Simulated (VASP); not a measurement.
## MgTe (rocksalt), PBE relaxation of cell and atoms: VASP's output and the unnamed code's

POSCAR

```
Mg Te
 1.0000000000000000
     0.0000000000000000    2.9092229999999999    2.9092229999999999
     2.9092229999999999    0.0000000000000000    2.9092229999999999
     2.9092229999999999    2.9092229999999999    0.0000000000000000
 Mg  Te
   1   1
Cartesian
  0.0000000000000000  0.0000000000000000  0.0000000000000000
  2.9092229999999999  2.9092229999999999  2.9092229999999999
```

VASP ran with the recommended PBE PAW datasets (8 valence electrons in the cell).

From OUTCAR

```
k-points           NKPTS =     29   k-points in BZ     NKDIM =     29   number of bands    NBANDS=     11

   NELECT =       8.0000    total number of electrons

   dimension x,y,z NGX =    36 NGY =   36 NGZ =   36
   dimension x,y,z NGXF=    72 NGYF=   72 NGZF=   72

  energy-cutoff  :      600.00
  volume of cell :       53.25
      direct lattice vectors                 reciprocal lattice vectors
     0.000000000  2.986032101  2.986032101    -0.167446291  0.167446291  0.167446291
     2.986032101  0.000000000  2.986032101     0.167446291 -0.167446291  0.167446291
     2.986032101  2.986032101  0.000000000     0.167446291  0.167446291 -0.167446291

 k-points in reciprocal lattice and weights: KPOINTS created by Atomic Simulation Env
   0.00000000  0.00000000  0.00000000       0.002
   0.12500000  0.00000000  0.00000000       0.016
   0.25000000  0.00000000  0.00000000       0.016
   0.37500000  0.00000000  0.00000000       0.016
   0.50000000  0.00000000  0.00000000       0.008
   0.12500000  0.12500000  0.00000000       0.012
   0.25000000  0.12500000  0.00000000       0.047
   0.37500000  0.12500000  0.00000000       0.047
   ...

 E-fermi :   4.6555

 k-point     1 :       0.0000    0.0000    0.0000
  band No.  band energies     occupation
      1      -6.9130      2.00000
      2       4.4335      1.99997
      3       4.4335      1.99997
      4       4.4335      1.99997
      5       6.5351      0.00000
      6      10.4450      0.00000
      7      10.4450      0.00000
      8      10.4450      0.00000
      9      12.6342      0.00000
     10      12.6342      0.00000
     11      12.7239      0.00000

 k-point     2 :       0.1250    0.0000    0.0000
  band No.  band energies     occupation
      1      -6.7868      2.00000
      2       3.2270      2.00000
      3       4.3457      2.00000
      4       4.3457      2.00000
      5       7.4308      0.00000
      6      10.2641      0.00000
      7      10.5920      0.00000
      8      10.5920      0.00000
      9      11.3745      0.00000
     10      11.3745      0.00000
     11      12.3345      0.00000

 k-point     3 :       0.2500    0.0000    0.0000
  band No.  band energies     occupation
      1      -6.4434      2.00000
      2       1.5137      2.00000
      3       4.1583      2.00000
      4       4.1583      2.00000
      5       7.8392      0.00000
      6       9.7911      0.00000
      7       9.7911      0.00000
      8      10.8421      0.00000
      9      11.8917      0.00000
     10      12.1234      0.00000
     11      12.1234      0.00000

 k-point     4 :       0.3750    0.0000    0.0000
  band No.  band energies     occupation
      1      -6.0203      2.00000
      2       0.1826      2.00000
      3       3.9978      2.00000
      4       3.9978      2.00000
      5       7.6860      0.00000
      6       9.1059      0.00000
      7       9.1059      0.00000
      8      10.6505      0.00000
      9      13.3223      0.00000
     10      13.7482      0.00000
     11      13.7482      0.00000

 k-point     5 :       0.5000    0.0000    0.0000
  band No.  band energies     occupation
      1      -5.8081      2.00000
      2      -0.3426      2.00000
      3       3.9375      2.00000
      4       3.9375      2.00000
      5       7.6047      0.00000
      6       8.8696      0.00000
      7       8.8696      0.00000
      8      10.4520      0.00000
      9      14.6411      0.00000
     10      15.5303      0.00000
     11      15.5303      0.00000

 k-point     6 :       0.1250    0.1250    0.0000
  band No.  band energies     occupation
      1      -6.7451      2.00000
      2       3.3019      2.00000
      3       4.0666      2.00000
      4       4.0666      2.00000
      5       7.8235      0.00000
      6       9.6001      0.00000
      7      10.0438      0.00000
      8      11.0889      0.00000
      9      11.0889      0.00000
     10      12.8440      0.00000
     11      13.1580      0.00000

 k-point     7 :       0.2500    0.1250    0.0000
  band No.  band energies     occupation
      1      -6.4744      2.00000
      2       2.0041      2.00000
      3       3.7770      2.00000
      4       3.8786      2.00000
      5       8.1130      0.00000
      6       9.2962      0.00000
      7       9.6610      0.00000
      8      10.9710      0.00000
      9      11.9496      0.00000
     10      12.8888      0.00000
     11      13.0633      0.00000

 k-point     8 :       0.3750    0.1250    0.0000
  band No.  band energies     occupation
      1      -6.0711      2.00000
      2       0.6481      2.00000
      3       3.5552      2.00000
      4       3.6285      2.00000
      5       7.7795      0.00000
      6       8.9486      0.00000
      7      10.0822      0.00000
      8      10.8797      0.00000
      9      12.0539      0.00000
     10      14.1147      0.00000
     11      14.3899      0.00000

 ...

  Total        0.0044151      0.0044151      0.0044151      0.0000000     -0.0000000      0.0000000
  in kB        0.1328437      0.1328437      0.1328437      0.0000000     -0.0000000      0.0000000
  external PRESSURE =       0.1328437 kB  Pullay stress =       0.0000000 kB

 POSITION                                       TOTAL-FORCE (eV/Angst)
 -----------------------------------------------------------------------------------
      0.00000      0.00000      0.00000        -0.000000      0.000000     -0.000000
      2.98603      2.98603      2.98603         0.000000     -0.000000      0.000000
 -----------------------------------------------------------------------------------
    total drift:                                0.000000      0.000000      0.000000

  FREE ENERGIE OF THE ION-ELECTRON SYSTEM (eV)
  ---------------------------------------------------
  free  energy   TOTEN  =        -6.2743815237 eV

  energy  without entropy=       -6.2743813227  energy(sigma->0) =       -6.27438142
```

The two codes use different PAW datasets and cutoffs. VASP's cell holds 8 valence electrons and the unnamed code's 26.

**Question.** What does the unnamed code give for the same cell and level of theory?

**Answer.** relaxed cell vector lengths 4.226, 4.226, 4.226 Å; relaxed cell volume 53.35 Å³.

The unnamed code printed

```
basis re-selected at this cell: Δ(F+E_penalty+E_count) = -3.704e-4 eV, ΔP = -0.004 GPa vs the last step (what re-selecting the basis moved, of the pressure what is left beyond the Pulay correction that the steps carried, after the strain that the cell walked since its last selection, with what the two solves' SCF thresholds leave and, on support functions, any second-order correction that the steps lacked; it is no measure of the basis error at this ecutwfc). This SCF's stress stands 1.39e-2 GPa from its target on what of the cell is left free (relax.cell.stress_tol is 5.00e-2 GPa) and its largest allowed force component is 1.11e-29 eV/Å (relax.f_tol is 5.00e-3 eV/Å): within both
SCF converged after 5 iterations
Free energy (F): -8905.394600 eV
Harris-Foulkes:  -8905.394600 eV  (|F-HF|=1.38e-10)
Internal energy: -8905.394600 eV  (E = F + TS)
E sigma→0 (E₀):  -8905.394600 eV
Entropy (-TS):   -0.000000 eV (-0.000 meV/atom)
Fermi energy:    7.723368 eV
--- Per-component energies (eV) ---
  E_band       = -605.218927
  E_kinetic    = 256.894175
  E_local      = -2807.940673  (includes V_loc(G=0)·N_el)
  E_nonlocal   = -214.441679
  E_hartree    = 1356.412964
  E_xc         = -153.618350
  E_vxc        = -142.075334  (∫ρ·V_xc dr)
  E_paw        = -4956.029851  (= ΣΔE_a)
  E_vpaw       = -410.481108  (= ΣTr[D̂ρ^β])
  E_aug_tail   = -0.000181  (compensation charges beyond the density's cutoff)
  E_ewald      = -2386.671004
  E_smearing   = -0.000000  (= −TS)
  E_closure    = 0.000000  (closes the sum)
  Σ components = -8905.394600   (vs F -8905.394600, Δ=0.00e0)
--- Forces (eV/Å), atoms counted from 1 ---
  atom   1  Mg    -0.00000000     0.00000000    -0.00000000
  atom   2  Te     0.00000000    -0.00000000     0.00000000
  max |Σ_I F_I| component: 2.19e-29 eV/Å
--- Stress (GPa, compression-positive) ---
       -0.013897      -0.000000      -0.000000
       -0.000000      -0.013897       0.000000
       -0.000000      -0.000000      -0.013897
  P = ⅓ Tr σ = -0.0139 GPa (-0.139 kbar)
--- Relaxed structure (4 steps of the walk, 4 accepted, 1 SCFs on fresh bases) ---
  F+E_penalty+E_count = -8905.39460018 eV   max|allowed force component| = 1.113e-29 eV/Å   (the final SCF, on the basis selected at the relaxed cell)
  cell:  # Å, volume = 53.3497 Å³
    - [-1.3391041961798545e-34, 2.9879090732892584, 2.9879090732892584]
    - [2.9879090732892584, -2.1018409569737184e-34, 2.9879090732892584]
    - [2.9879090732892584, 2.9879090732892584, 2.5319957069572925e-35]
  atoms:
    - { symbol: Mg, position: [-1.4481432854546824e-35, 1.586061693594009e-35, 1.586061693592253e-35] }
    - { symbol: Te, position: [0.5, 0.5, 0.5] }
```

Timing: the PBE relaxation behind this (2 atoms in its input) took 21 s of wall time on one MPI rank of Intel Xeon Platinum 8488C. Launch command: `mpirun -np 1 vasp_std`. The host was shared with other jobs.
